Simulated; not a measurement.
This log comes from an electronic-structure code, run on an ordered 8-atom cell of AlBSb2 on the zincblende lattice (I-42d). The geometry is the r2SCAN minimum.

The cell given to it:
```xyz
8
Lattice="-2.8914 2.8914 5.5788 2.8914 -2.8914 5.5788 2.8914 2.8914 -5.5788" Properties=species:S:1:pos:R:3 pbc="T T T"
B     0.0000    0.0000    0.0000
Sb    1.1532    1.4457    1.3947
B     0.0000    2.8914    2.7894
Sb    1.4457   -1.7382    4.1841
Al    0.0000    0.0000    5.5788
Sb    1.7382    1.4457    6.9735
Al    2.8914    0.0000    2.7894
Sb   -1.4457    1.7382    4.1841
```

Abridged output:
```
scf.n_extra_bands = 6 over 36 filled bands (N_el = 72.0): the run solves 42 bands
Pseudopotential: B, paw, valence charge 3, recommended cutoff 420 eV (normal)
Pseudopotential: Sb, paw, valence charge 15, recommended cutoff 420 eV (normal)
Pseudopotential: Al, paw, valence charge 3, recommended cutoff 420 eV (normal)
Functional definition: PBE
Crystal: 8 atoms, lattice volume = 186.553 Å³
Basis set: ecut = 420 eV, 3651 PW (Γ)
Bands: 42, of which v1, the nominal top of the filled ones, is band 36 counted from 1 (35 counted from 0)
Symmetry: 8 space group operations
Space group: I-42d (ITA 122)
k-points: 30 of 216 (time reversal used)
preconditioner: auto → Resta (q_TF=auto, 2.328 Å⁻¹)  ε∞=5.2  [insulator: Δε(μ)=0.642 eV  σ=0.020 eV  ℏωp=15.4 eV]
SCF 1 converged in 8 iterations: F = -27323.191137 eV  dr2 = 1.93e-9
NSCF: frozen V_eff on 94 k-points
SCF converged after 8 iterations
Free energy (F): -27323.191137 eV
Fermi energy:    8.433995 eV
--- Forces (eV/Å), atoms counted from 1 ---
  atom   1  B       0.00000      0.00000      0.00000
  atom   2  Sb    -0.09950      0.00000      0.00000
  atom   3  B       0.00000      0.00000      0.00000
  atom   4  Sb      0.00000    -0.09950      0.00000
  atom   5  Al      0.00000      0.00000      0.00000
  atom   6  Sb      0.09950      0.00000      0.00000
  atom   7  Al      0.00000      0.00000      0.00000
  atom   8  Sb      0.00000      0.09950      0.00000
--- Stress (GPa, compression-positive) ---
        1.168548       0.000000       0.000000
        0.000000       1.168548       0.000000
        0.000000       0.000000       1.013253
  P = ⅓ Tr σ = 1.1168 GPa (11.168 kbar)
--- Band table (eV; the first three rows and the last of 30) ---
  k-point 0: bands = […, 4.3070, 5.5087, 5.5087, 8.0936, 8.1073, 8.1073, 8.8591, 8.8883, 9.8125, 10.6791, …]
  k-point 1: bands = […, 4.8253, 5.6029, 5.7823, 6.5745, 7.3319, 7.9516, 9.0867, 10.2753, 10.3533, 10.7552, …]
  k-point 2: bands = […, 5.5523, 5.6785, 6.1093, 6.4388, 6.6981, 7.4830, 9.6521, 10.2348, 10.3910, 11.0014, …]
  k-point 29: bands = […, 5.4949, 5.4949, 6.0316, 6.0316, 6.5981, 6.5981, 9.1531, 9.1531, 9.3579, 9.3579, …]
```

**Question.** What input produced it? Give the YAML, leaving the band path aside.

**Answer.**
```yaml
crystal:
  # lattice and atoms as above
kpoints:
  mp_grid: { grid: [6, 6, 6] }
hamiltonian:
  xc: pbe
scf:
  occupations: { method: fermi_dirac, width: 0.02 }
  n_extra_bands: 6
output:
  forces: true
  stress: true
  eigenvalues: true
```
A single point prints forces and stress when the output block asks for them. Not every key shows in the log; this is the file that was used, less any keys that only write grids.

Command: `dft run input.yaml --threads 4 --pin off --max-ram 6451MiB --backend cpu --events-out ev --progress --plain --runs-dir out`. Wall time 16 s on 4 threads of Arm Neoverse V1 (shared host), load about 0.4 per core; peak host memory 0.71 GiB.

Note: simulated data, non-magnetic, for a generated structure that need not be the stable one.

Spin-orbit coupling is left out, which matters wherever the heavy atoms make up the band edges.
